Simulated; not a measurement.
## Is this Ga4SbAs3 stable against decomposition?

Method: DFT PBE, scalar-relativistic, plane waves, PAW. Settings: cutoff 420 eV, Γ-centred meshes spaced at most about 0.3 Å⁻¹, and about 0.25 Å⁻¹ or finer for metals (2π included), Gaussian smearing. No spin polarisation.

Energies over the elements count from the elements' standard structures at the same level, with no fitted energy shifts.

All energies are static (0 K, no zero-point motion). For metals, differences of a few meV/atom aren't resolved. Spin–orbit coupling, which can matter for Sb, is left out. The reference form of As is held partly by dispersion forces, which this level lacks.

The competitors are the elements and 8 reference phases of this chemical system (from databases or known types: Ga2SbAs, Ga3As, Ga3Sb, GaAs, GaSb, GaSb3, GaSbAs2, SbAs), relaxed at the same level; other known phases may be missing.

The candidate was reached from: Sb and As ordered on zinc blende sites.

```cif
data_structure
_symmetry_space_group_name_H-M 'P-4m2'
_symmetry_Int_Tables_number 115
_cell_length_a 4.1484
_cell_length_b 4.1484
_cell_length_c 11.7293
_cell_angle_alpha 90.000
_cell_angle_beta 90.000
_cell_angle_gamma 90.000
_cell_volume 201.86
loop_
_atom_site_label
_atom_site_type_symbol
_atom_site_symmetry_multiplicity
_atom_site_Wyckoff_symbol
_atom_site_fract_x
_atom_site_fract_y
_atom_site_fract_z
_atom_site_occupancy
Ga1 Ga 2 g 0.50000 0.00000 0.63853 1
Ga2 Ga 2 g 0.00000 0.50000 0.87965 1
Sb1 Sb 1 d 0.00000 0.00000 0.50000 1
As1 As 1 a 0.00000 0.00000 0.00000 1
As2 As 2 f 0.50000 0.50000 0.24097 1
```

Task: Where does it stand against these competitors?

Result: Not stable. Its formation energy is -0.284 eV/atom. The lowest competing mixture at this composition is this:

```csv
phase,space group,source,share of atoms,ΔE_f (eV/atom)
GaAs,F-43m (No. 216),COD,0.7500,-0.352
GaSb,F-43m (No. 216),COD,0.2500,-0.166
```

The mixture lies at -0.305 eV/atom, and the candidate lies 21 meV/atom above it (22 meV/atom from unrounded values). The candidate matches no cell in the subsets of the Crystallography Open Database and the Materials Project at hand. Such a margin is small enough for a metastable phase. Checks: phonons real on a 2×2×1 q mesh, imaginary between its points (to 17i cm⁻¹, which can come from the interpolation).
